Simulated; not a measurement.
An input:

```yaml
crystal:
  lattice:
    - [-2.6859640533, 2.6859640533, 2.6859640533]
    - [2.6859640533, -2.6859640533, 2.6859640533]
    - [2.6859640533, 2.6859640533, -2.6859640533]
  atoms:
    - { symbol: Rb, position: [0.0, 0.0, 0.0] }
hamiltonian:
  xc: lda
  pseudopotentials:
    kind: paw
    paw:
      Rb: "pseudopotentials/Rb.paw"
basis:
  ecutwfc: 420
  fft_grid_basis: typed
kpoints:
  mp_grid: { grid: [9, 9, 9], shift: [0, 0, 0] }
magnetization:
  spin_polarized: false
scf:
  occupations: { method: fermi_dirac, width: 0.1 }
  lower_state_search: "off"
output:
  stress: true
  write_density: true
  write_potential: true
  elf: true
  volumetric_format: npy
```

and its output:

```
Warning: the record states the generating functional pbe (its physics header spells it `PBE`), which answers neither for hamiltonian.xc's functional nor for the lda family's — results may be inconsistent (PPs are generated against a specific XC)
Engine: dft, aarch64-unknown-linux-gnu
Pseudopotentials: kind: paw
Pseudopotential: Rb, paw, valence charge 9, recommended cutoff 420 eV (normal) 
Functional definition: SPW92
  exchange = slater_x
  correlation = pw_c
Crystal: 1 atoms, lattice volume = 77.511 Å³
Basis set: ecut = 420 eV, 1505 PW (Γ)
Bands: 9, of which v1, the nominal top of the filled ones, is band 5 counted from 1 (4 counted from 0)
Symmetry: 48 space group operations
Space group: Im-3m (ITA 229), of the structure as read, at distance tolerance 4.3e-5 Å
k-points: 35 of 729
Non-local potential: Rb, projectors of the file, l = 0: 3, l = 1: 2, l = 2: 2
PAW form: soft (Blöchl's): semilocal exchange-correlation on the pseudo side does not see the compensation charge
PAW frozen core: Rb, regenerated for the run's functional, and the local potential with it (the file was generated under x = pbe(κ = 0.804, μ = 0.2195149727645171), c = pbe(β = 0.06672455060314922))
PAW one-centre angular grid: Rb, 110 points (default); XC on 64 Gauss nodes
Initial density: superposition of atomic densities (neutral atoms: chi_scale 0, normalization atom), corrected by the library's trained network
Initial wavefunctions: pseudopotential atomic-orbital guess
Functional: x = slater, c = lda
SCF iter   1: F=—  HF=-3170.772640 eV  |F-HF|=—  |Δ(HF+E_count)|=         —  Δρ=2.80e-3  dr2=2.36e-3  ethr=1.77e-3  ⟨swp⟩=6.6  Hψ=2625  notcnv=0
SCF iter   2: F=—  HF=-3170.772344 eV  |F-HF|=—  |Δ(HF+E_count)|=   2.96e-4  Δρ=1.46e-3  dr2=6.68e-4  ethr=2.62e-5  ⟨swp⟩=2.3  Hψ=696  notcnv=0
SCF iter   3: F=—  HF=-3170.772352 eV  |F-HF|=—  |Δ(HF+E_count)|=   8.76e-6  Δρ=1.67e-4  dr2=2.56e-5  ethr=7.42e-6  ⟨swp⟩=2.2  Hψ=483  notcnv=0
SCF iter   4: F=—  HF=-3170.772368 eV  |F-HF|=—  |Δ(HF+E_count)|=   1.52e-5  Δρ=8.28e-5  dr2=4.14e-6  ethr=2.85e-7  ⟨swp⟩=2.0  Hψ=474  notcnv=0
SCF iter   5: F=—  HF=-3170.772369 eV  |F-HF|=—  |Δ(HF+E_count)|=   1.26e-6  Δρ=2.83e-5  dr2=7.67e-7  ethr=4.60e-8  ⟨swp⟩=1.9  Hψ=373  notcnv=0
SCF iter   6: F=-3170.772369 eV  HF=-3170.772369 eV  |F-HF|=2.69e-8  |Δ(HF+E_count)|=   3.21e-8  Δρ=5.02e-6  dr2=4.76e-8  ethr=1.11e-9  ⟨swp⟩=7.4  Hψ=2210  notcnv=0
SCF 1 converged in 6 iterations: F = -3170.772369 eV  dr2 = 4.76e-8
SCF converged after 6 iterations
Free energy (F): -3170.772369 eV
Harris-Foulkes:  -3170.772369 eV  (|F-HF|=2.69e-8)
Internal energy: -3170.745712 eV  (E = F + TS)
E sigma→0 (E₀):  -3170.759040 eV
Entropy (-TS):   -0.026657 eV (-26.657 meV/atom)
Fermi energy:    2.428653 eV
--- Per-component energies (eV) ---
  E_band       = -113.710980
  E_kinetic    = 191.195711
  E_local      = -679.300769  (includes V_loc(G=0)·N_el)
  E_nonlocal   = 178.053688
  E_hartree    = 185.361294
  E_xc         = -127.580354
  E_vxc        = -134.444404  (∫ρ·V_xc dr)
  E_paw        = -2523.665173  (= ΣΔE_a)
  E_vpaw       = -39.932463  (= ΣTr[D̂ρ^β])
  E_aug_tail   = -0.000002  (compensation charges beyond the density's cutoff)
  E_ewald      = -395.081366
  E_core_change = 0.271259  (= ΣΔE_core)
  E_smearing   = -0.026657  (= −TS)
  E_closure    = -0.000000  (closes the sum)
  Σ components = -3170.772369   (vs F -3170.772369, Δ=0.00e0)
--- Stress (GPa, compression-positive) ---
        0.003070       0.000000      -0.000000
        0.000000       0.003070      -0.000000
       -0.000000       0.000000       0.003070
  P = ⅓ Tr σ = 0.0031 GPa (0.031 kbar)
--- Band table (eV; the first three rows and the last of 35) ---
  k-point 0: bands = ["-26.3593", "-10.3708", "-10.3708", "-10.3708", "0.2248", "6.1612", "6.1612", "6.1612", "7.2595"]
  k-point 1: bands = ["-26.3582", "-10.3915", "-10.3774", "-10.3709", "0.3950", "5.9265", "5.9543", "6.3244", "6.9957"]
  k-point 2: bands = ["-26.3555", "-10.4428", "-10.3938", "-10.3711", "0.8802", "5.1714", "5.5487", "6.8044", "7.0144"]
  k-point 34: bands = ["-26.3434", "-10.4901", "-10.4864", "-10.4864", "3.5274", "3.6463", "5.9122", "6.0397", "6.0397"]
```

Launched by

```sh
dft run input.yaml --threads 2 --pin off --max-ram 5120MiB --backend cpu --events-out ev --progress --plain --runs-dir out
```

On 2 threads of Arm Neoverse V2 (shared host) this took about 1 s of wall time and 1.8 s of CPU time, with 0.29 GiB at the peak.
